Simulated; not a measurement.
ScTe in the NiAs-type structure

Computed with an electronic-structure code (plane waves, PAW, 420 eV cutoff): PBE, scalar-relativistic, no spin polarisation, Γ-centred 10×10×6 mesh, 0.05 eV Gaussian smearing. The datasets are the program's generated set soft_2.

```xyz
4
Lattice="4.1565 0.0000 0.0000 -2.0783 3.5997 0.0000 0.0000 0.0000 6.8964" Properties=species:S:1:pos:R:3 pbc="T T T"
Sc    0.0000    0.0000    0.0000
Sc    0.0000    0.0000    3.4482
Te    0.0000    2.3998    1.7241
Te    2.0783    1.1999    5.1723
```

The compound is reported in the structure type of the start.

The geometry was relaxed with PBE and stays fixed; the gap of the first row includes a band path, the others are on their meshes. A negative pressure means that the level wants a smaller cell.

```csv
level,k-mesh,gap (eV),P (GPa),rough cost (core-min)
PBE,10×10×6,metal,0.0,–
PBE with spin–orbit coupling,10×10×6,metal,0.0,1.6
LDA,10×10×6,metal,-4.9,0.18
PBEsol,10×10×6,metal,-2.9,0.18
```

Question: Give the gap and the pressure for r²SCAN (10×10×6, 500 eV).

Answer: Gap zero (metallic), pressure -0.3 GPa; cost of the order of 30 core-seconds.

**Reading the ladder.**

To first order a pressure P at this geometry moves the equilibrium volume by ΔV/V ≈ P/B0, with B0 = 62 GPa from PBE's equation of state: r²SCAN −0.27/61.7 = −0.4 %, about 25.7 Å³/atom; PBEsol −2.93/61.7 = −4.7 %, about 24.6 Å³/atom; LDA −4.93/61.7 = −8.0 %, about 23.7 Å³/atom (from 25.80). These are estimates, not relaxations, and those over 6 % overshoot where the cell shrinks, since it stiffens.

The pressures rise from LDA over PBEsol to PBE. The gradient terms favour an uneven density and so weaken the binding; PBEsol's are smaller than PBE's, and LDA has none.

Pressures are a third of the stress tensor's trace; costs are rough, on shared cores (Arm Neoverse V2).
